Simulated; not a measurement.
Band structure of LaBi

```
CELL_PARAMETERS angstrom
0.00000 3.32976 3.32976
3.32976 0.00000 3.32976
3.32976 3.32976 0.00000
ATOMIC_POSITIONS crystal
La 0.00000 0.00000 0.00000
Bi 0.50000 0.50000 0.50000
```

Atom numbers follow the list: La1, Bi2.

The cell was built from the rocksalt type and relaxed in the same program, and has space group Fm-3m; it needn't be a known or the stable phase.

No spin–orbit coupling, which matters for the heavy atoms here.

Computed with DFT, PBE, all-electron LAPW, scalar-relativistic.

Numerical set-up: a Γ-centred 11×11×11 k mesh, Fermi–Dirac smearing of 0.05 eV, basis error target 1 meV/atom, no spin polarisation.

Points in fractions of the reciprocal vectors of this cell: Γ (0, 0, 0), X (0.5, 0, 0.5), U (0.625, 0.25, 0.625), K (0.375, 0.375, 0.75), L (0.5, 0.5, 0.5), W (0.5, 0.25, 0.75). The path joins them by straight lines in the order Γ–X–U–K–Γ–L–W–X; legs that retrace an earlier one aren't tabulated. Energies are in eV from the Fermi level.

List the levels at K between -20 and 1.5 eV.

-16.66, -16.64, -16.54, -9.79, -1.89, -1.60, -1.03, 0.92.

List the levels at L between -20 and 1.5 eV.

-16.79, -16.48 (×2), -9.46, -3.23, -1.62 (×2).

List the levels at X between -20 and 1.5 eV.

-16.69, -16.58 (×2), -9.99, -1.65, -0.35 (×2), -0.21.

What is the band gap?

None at this level of theory (metallic, semimetallic, or a small gap that the functional closes).

The run behind this (2 atoms in its input) needed 16 s of wall time on one thread of Intel Xeon 6975P-C (Granite Rapids), with a peak memory of 0.45 GiB. Command: `dft run input.yaml --threads 1 --pin off --max-ram 2048MiB --backend cpu --events-out ev --progress --plain --runs-dir out`. The host was shared with other jobs. The program was a development build.
